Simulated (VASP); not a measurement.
VASP inputs for Mg₂Sn (antifluorite)

INCAR

```
SIGMA = 0.02
ISIF = 2
NSW = 0
PREC = Accurate
IBRION = -1
LCHARG = .FALSE.
ENCUT = 520
LWAVE = .FALSE.
ALGO = Normal
LASPH = .TRUE.
LREAL = .FALSE.
ISMEAR = -1
EDIFF = 1E-7
NELM = 120
METAGGA = R2SCAN
NBANDS = 16
```

KPOINTS

```
KPOINTS created by Atomic Simulation Environment
0
Gamma
6 6 6
0 0 0
```

KPOINTS_OPT

```
special points
6
Reciprocal
0.0000000000 0.0000000000 0.0000000000 1
0.5000000000 0.0000000000 0.5000000000 1
0.5000000000 0.2500000000 0.7500000000 1
0.3750000000 0.3750000000 0.7500000000 1
0.5000000000 0.5000000000 0.5000000000 1
0.6250000000 0.2500000000 0.6250000000 1
```

POSCAR

```
Sn Mg
 1.0000000000000000
     0.0000000000000000    3.3799352828128368    3.3799352828128368
     3.3799352828128368   -0.0000000000000000    3.3799352828128368
     3.3799352828128368    3.3799352828128368    0.0000000000000000
 Sn  Mg
   1   2
Cartesian
 -0.0000000000000000  0.0000000000000000 -0.0000000000000000
  1.6899676414064184  1.6899676414064184  1.6899676414064184
  5.0699029242192548  5.0699029242192548  5.0699029242192548
```

VASP ran with the recommended PBE PAW datasets (18 valence electrons in the cell).

Q: Predict the results.

A: gap between bands v and c 0.17 eV; least direct gap 2.00 eV; pressure -0.2 GPa.

Band v is the last that the valence electrons fill when counted band by band, and c is the next. Levels in eV from the top of v:

```json
{"point": "Γ", "v−1": "0.00", "v": "0.00", "c": "2.01", "c+1": "2.39"}
{"point": "X", "v−1": "-2.21", "v": "-2.21", "c": "0.17", "c+1": "0.41"}
{"point": "W", "v−1": "-3.88", "v": "-2.79", "c": "2.95", "c+1": "3.36"}
{"point": "K", "v−1": "-3.64", "v": "-1.87", "c": "0.68", "c+1": "2.95"}
{"point": "L", "v−1": "-0.88", "v": "-0.88", "c": "1.12", "c+1": "2.48"}
```

The r2SCAN single point behind this (3 atoms in its input) needed 62 s of wall time on one MPI rank of Intel Xeon Platinum 8488C. Command: `mpirun -np 1 vasp_std`. The host was shared with other jobs.
